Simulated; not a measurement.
## In2SbN (ordering on wurtzite) by several functionals

All numbers come from a plane-wave code. Values at 0 K without nuclear motion; no magnetic order is allowed, and the phase may be a hypothetical one.

Structure: an ordered 8-atom cell of In2SbN on the wurtzite lattice (P3m1), at its r2SCAN minimum. It is trigonal, P3m1 (No. 156); conventional cell a = 4.003 Å, c = 13.866 Å, 24.05 Å³ an atom. N has 4 In at 2.16–2.34 Å; Sb has 4 In at 2.75–2.79 Å; N has 4 In at 2.14–2.36 Å; Sb has 4 In at 2.74–2.97 Å; In has 4 N at 2.16–2.36 Å; In has 4 Sb at 2.74–2.79 Å; In has 1 N at 2.14 Å and 3 Sb at 2.75 Å; In has 3 N at 2.34 Å and 1 Sb at 2.97 Å.

```
N Sb In
1.0
     4.00299    0.00000    0.00000
    -2.00150    3.46669    0.00000
     0.00000    0.00000   13.86598
N Sb In
2 2 4
Direct
  0.66667 0.33333 0.97153
  0.33333 0.66667 0.78188
  0.66667 0.33333 0.52051
  0.33333 0.66667 0.21399
  0.66667 0.33333 0.81540
  0.66667 0.33333 0.31965
  0.33333 0.66667 0.62734
  0.33333 0.66667 0.99970
```

Relaxed lattice by functional, symmetry kept:

| functional | k mesh | a (Å) | c (Å) | volume (Å³/atom) |
| --- | --- | --- | --- | --- |
| PBE | 12×12×2 | 4.054 | 14.004 | 24.91 |
| r2SCAN | 6×6×2 | 4.003 | 13.866 | 24.05 |

On this one geometry the levels give:
```
  level   k mesh             gap (eV)  kind  edges  least direct gap (eV)        rough cost
    PBE  12×12×2  none (overlap 0.63)     –      –                      –   90 core-seconds
PBE+SOC  12×12×2  none (overlap 0.77)     –      –                      –    9 core-minutes
 r2SCAN  12×12×2  none (overlap 0.59)     –      –                      –  110 core-seconds
```
All runs use a smearing of 0.02 eV.
Wave cutoffs: 420 eV, 500 eV (r2SCAN).
Points off the special ones are mesh points or PBE's searched band edges, reused at the other levels.
Costs come from shared machines and give only the order; PBE's includes the band path. The runs had 4 threads of Arm Neoverse V1, on a shared host.

r2SCAN gives no gap: the lowest nominally empty band dips 0.59 eV below the top of the last filled one (its bottom at k = (0.083, 1/6, 0), the top at A), so the cell is a metal or semimetal at this level. PBE+SOC gives no gap: the lowest nominally empty band dips 0.77 eV below the top of the last filled one (its bottom at k = (0.083, 1/6, 0), the top at Γ), so the cell is a metal or semimetal at this level.

No level opens a gap, but no hybrid is among them, and semilocal functionals can close a real gap.

Only the levels marked +SOC include spin-orbit coupling.

Coordinates of k points refer to the reciprocal vectors of the primitive cell of the runs.
